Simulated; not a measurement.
## InGaSe: computed properties

Theory: DFT PBE, scalar-relativistic, plane waves, PAW.

Settings: cutoff 420 eV, Γ-centred mesh 12×12×8 on the computed 3-atom cell, Gaussian smearing of 0.10 eV; no spin polarisation.

The structure is relaxed at this level of theory with its symmetry kept, and needn't be the ground state of this composition.

Space group P3m1 (No. 156), trigonal, a = 4.058 Å, c = 5.354 Å. In has 3 Se at 3.01 Å and 3 Ga at 3.08 Å; Ga is surrounded by 3 Se at 2.77 Å and 3 In at 3.08 Å; Se has 3 Ga at 2.77 Å and 3 In at 3.01 Å.

```json
{
  "Volume per atom": "25.44 Å³",
  "Formation energy from the elements' standard states (uncorrected)": "-0.276 eV/atom",
  "Kohn–Sham band gap": "none (metal)",
  "Density of states at the Fermi level": "0.9 states/eV per cell",
  "Orbital (Löwdin) character within 0.5 eV of the Fermi level": "In 5p 29 %, Ga 4p 21 %, Se 4p 19 %, Ga 4s 14 %, In 5s 11 %",
  "Bulk modulus": "24 GPa",
  "Its pressure derivative": "7.9",
  "Bader charge by site (e)": "In (1 in the cell) 0.48, Ga (1 in the cell) 0.36, Se (1 in the cell) -0.83"
}
```

The cell was found from a structure generator's guess, not taken from experiment. Löwdin shares on free-atom orbitals overweight diffuse shells.

Wall times with 3 atoms in the input, where recorded: PBE cell relaxation (2 runs), 20 to 94 s each; PBE single point, 85 s. They ran on one thread of Intel Xeon Platinum 8375C (Ice Lake). This isn't a like-for-like benchmark. The hosts were shared, so the times are rough. The program was a development build.
